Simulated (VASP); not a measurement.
CF4, in a box:

```
C F
1.0
    12.54301    0.00000    0.00000
     0.00000   13.04301    0.00000
     0.00000    0.00000   13.54301
C F
1 4
Direct
  0.50000 0.50383 0.50000
  0.41086 0.46978 0.45567
  0.48034 0.52030 0.59630
  0.57752 0.43330 0.49064
  0.53129 0.59195 0.45739
```

Base run:

* Program: VASP 6.6.1
* Functional: optB86b-vdW
* Potentials or basis: VASP PAW PBE potentials, release 64 (C, F)
* Cutoff: 400 eV
* k mesh: 1 × 1 × 1
* Occupations: gaussian, width 0.01 eV
* Spin: no spin polarisation

Its results: gap between the frontier levels 9.65 eV; largest force 0.090 eV/Å.

Question: The run is repeated on the same cell with these changes: functional from optB86b-vdW to RPBE; dispersion from none to D3(BJ). What comes out?

Answer: Gap between the frontier levels 9.77 eV; largest force 0.329 eV/Å.

Several settings changed at once, so the effect can't be laid on one alone.

Caveats: the PAW data sets were made with another functional, which shifts forces and pressure a little.

A k mesh can miss the band edges.

Not every run made on this cell is shown here.

Wall time of the runs with 5 atoms in the input: RPBE+D3(BJ) single point, 23 s; optB86b-vdW single point, 5.6 min. They ran on 4 MPI ranks of Intel Xeon 6975P-C (Granite Rapids). Launch command: `mpirun -np 4 vasp_gam > vasp.out`. Each time covers all that its run computed. The hosts were shared, so the times are rough.
